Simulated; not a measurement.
zincblende-structured RhSb

Level of theory: DFT, PBE, scalar-relativistic, no spin polarisation; plane waves to 420 eV with PAW datasets, Γ-centred 12×12×12 mesh, 0.05 eV Gaussian smearing. The datasets are the program's generated set soft_2.

```
Rh Sb
1.0
     0.00000    2.95219    2.95219
     2.95219    0.00000    2.95219
     2.95219    2.95219    0.00000
Rh Sb
1 1
Direct
  0.00000 0.00000 0.00000
  0.25000 0.25000 0.25000
```

This is a trial structure; measured cells of the compound in the Crystallography Open Database are in space group Pnma.

Cell and atoms are those of this level's equilibrium.

The cell has space group F-43m (read at 0.01 Å). In it the stress is -0.01, -0.01, -0.01, 0.00, 0.00, 0.00 GPa and the largest force component 0.000 eV/Å. Each change below starts from this cell, without further relaxation. Stress is in GPa, positive in compression, in the order xx, yy, zz, yz, xz, xy; energies are counted from the cell above and are free energies with the smearing's entropy, which match forces and stress in a metal.

One atom was moved along a Cartesian axis, and these forces appeared. Which atom, and about how far?
```
atom  Fx (eV/Å)     Fy      Fz
 Rh1      0.000  0.000  -0.774
 Sb2      0.000  0.000   0.774
```

Atom 1 (Rh) is moved by 0.08 Å along z; the energy changes by 30.7 meV per cell. Moving the other atom the opposite way is the same thing.

What happens when atom 2 (Sb) is moved by 0.20 Å along x?

The energy changes by 195.6 meV per cell, and the force on it along the shift is -1.971 eV/Å (−F/u = 9.85 eV/Å²). Stress: 0.14, 2.55, 2.55, -8.07, 0.00, 0.00.
| atom | Fx (eV/Å) | Fy | Fz |
| --- | --- | --- | --- |
| Rh1 | 1.971 | 0.000 | 0.000 |
| Sb2 | -1.971 | 0.000 | 0.000 |
In a harmonic crystal the energy would rise by −½F·u = ½ × 9.85 × 0.20² eV = 197.1 meV, which matches.

What stress follows from an engineering strain of -1 % in yy, atoms carried along?

0.92, 0.85, 0.92, 0.00, 0.00, 0.00 GPa; the energy changes by 1.3 meV per cell.
The stress across the strain changes more than along it (C12 over C11 with clamped atoms), which a stable cubic crystal can't show: the cell is unstable or the mesh too coarse.
The change of the stress over the strain gives a clamped-atom stiffness of about 86 GPa for this component, a secant value that lies under the elastic constant in tension and over it in compression, by several per cent for each per cent of strain.
In a harmonic crystal the energy would rise by V(½Cε² − σ₀ε), with σ₀ the stress of the unstrained cell, = 1.3 meV, which matches.

A single strain component, atoms carried along, gave the stress 0.01, 0.03, 0.03, -0.68, 0.00, 0.00. Which component, and about how large?

An engineering strain of 2 % in yz; the energy changes by 2.2 meV per cell.

All atoms and the cell are disturbed at random:
```xyz
2
Lattice="0.0407 2.9468 2.9563 2.9643 0.0365 2.9604 2.9609 2.9476 0.0399" Properties=species:S:1:pos:R:3 pbc="T T T"
Rh   -0.0498    0.0466    0.0905
Sb    1.5413    1.4362    1.3987
```
Give the energy change, the stress and the forces.

200.2 meV per cell; stress 3.51, 3.66, 2.12, -4.14, 2.12, 6.85 GPa.
```tsv
atom	Fx (eV/Å)	Fy	Fz
Rh1	0.881	-0.217	-1.498
Sb2	-0.881	0.217	1.498
```

All atoms and the cell are disturbed at random:
```xyz
2
Lattice="-0.0296 2.9455 3.0081 2.8568 0.0263 2.9522 2.9151 2.9478 -0.0319" Properties=species:S:1:pos:R:3 pbc="T T T"
Rh   -0.1128   -0.0154   -0.0678
Sb    1.5484    1.4953    1.5499
```
Give the energy change, the stress and the forces.

410.7 meV per cell; stress 2.54, 6.26, 4.89, -10.93, 2.75, -6.96 GPa.
| atom | Fx (eV/Å) | Fy | Fz |
| --- | --- | --- | --- |
| Rh1 | 2.491 | -1.265 | 1.809 |
| Sb2 | -2.491 | 1.265 | -1.809 |

These numbers lack spin–orbit coupling.

Timing: 7 timed runs behind this (PBE single point; inputs of 2 atoms) needed 5.6 to 29 s of wall time each (median 13 s), on 2 threads of Arm Neoverse V2. Launch command: `dft run input.yaml --threads 2 --pin off --max-ram 2662MiB --backend cpu --events-out ev --progress --plain --runs-dir out`. The hosts were shared, so the times are rough. The program was a development build.
